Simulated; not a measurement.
Theory: DFT PBE, scalar-relativistic, plane waves, PAW. Each cell gets a short relaxation within its symmetry: 420 eV, a coarse mesh through Γ, smearing of 0.2 eV, at most 16 steps to 0.08 eV/Å and 0.8 GPa. No spin polarisation. Energies are free energies per atom, good to about 0.1 eV/atom between metallic cells, end volumes are rough, and groups of ends are read at 0.1 Å.

Two unrelaxed guesses for Zr3TiB4:

Cell 1.

```cif
data_structure
_symmetry_space_group_name_H-M 'P3m1'
_symmetry_Int_Tables_number 156
_cell_length_a 3.0481
_cell_length_b 3.0481
_cell_length_c 9.9818
_cell_angle_alpha 90.000
_cell_angle_beta 90.000
_cell_angle_gamma 120.000
_cell_volume 80.31
loop_
_atom_site_label
_atom_site_type_symbol
_atom_site_symmetry_multiplicity
_atom_site_Wyckoff_symbol
_atom_site_fract_x
_atom_site_fract_y
_atom_site_fract_z
_atom_site_occupancy
Zr1 Zr 1 c 0.66667 0.33333 0.25949 1
Zr2 Zr 1 c 0.66667 0.33333 0.73801 1
Zr3 Zr 1 a 0.00000 0.00000 0.49822 1
Ti1 Ti 1 a 0.00000 0.00000 0.99853 1
B1 B 1 c 0.66667 0.33333 0.07996 1
B2 B 1 c 0.66667 0.33333 0.55597 1
B3 B 1 a 0.00000 0.00000 0.31644 1
B4 B 1 a 0.00000 0.00000 0.79518 1
```

Cell 2.

```cif
data_structure
_symmetry_space_group_name_H-M 'P-6m2'
_symmetry_Int_Tables_number 187
_cell_length_a 3.1300
_cell_length_b 3.1300
_cell_length_c 11.8000
_cell_angle_alpha 90.000
_cell_angle_beta 90.000
_cell_angle_gamma 120.000
_cell_volume 100.12
loop_
_atom_site_label
_atom_site_type_symbol
_atom_site_symmetry_multiplicity
_atom_site_Wyckoff_symbol
_atom_site_fract_x
_atom_site_fract_y
_atom_site_fract_z
_atom_site_occupancy
Zr1 Zr 1 e 0.66667 0.33333 0.00000 1
Zr2 Zr 2 i 0.66667 0.33333 0.70100 1
Ti1 Ti 1 b 0.00000 0.00000 0.50000 1
B1 B 2 g 0.00000 0.00000 0.85100 1
B2 B 2 h 0.33333 0.66667 0.85100 1
```

Question: Does the order of the two change on relaxation?

Answer: As given, cell 2 is lower by 3.86 eV/atom. Relaxed, cell 2 is lower by 0.92 eV/atom, so the order holds. Cell 1 goes from P3m1 at 10.0 Å³/atom to P-6m2 at 16.9 Å³/atom and gains 2.96 eV/atom. Cell 2 goes from P-6m2 at 12.5 Å³/atom to P-6m2 at 13.1 Å³/atom and gains 0.01 eV/atom. The closest pair in cell 1 goes from Zr–B at 1.79 Å to Ti–B at 2.18 Å. The closest pair in cell 2 goes from B–B at 1.81 Å to B–B at 1.83 Å. At the end: counting B atoms around Ti and Zr (those within 1.25 times the shortest such distance or 1.15 times the sum of covalent radii, 1.27 where that leaves under three; a plus sign parts nearer from farther groups; the shortest distance is added where it exceeds 1.18 times the sum of covalent radii; a slash parts the counts of unlike sites), cell 1 has Zr 3+2/5, Ti 5 and cell 2 has Zr 6/12, Ti 8+12 from 4.3 Å. Cell 2 holds B–B nets (shortest 1.83 Å); in cell 1 the shortest B–B distance is 3.18 Å.

Cost: of two of the runs behind this (PBE cell relaxation; inputs of 8 atoms), the shorter took 14 s of wall time and the longer 53 s, on one thread of Intel Xeon Platinum 8488C (Sapphire Rapids). Launch command: `dft run input.yaml --threads 1 --pin off --max-ram 2560MiB --backend cpu --events-out ev --progress --plain --runs-dir out`. The hosts were shared, and the program was a development build.
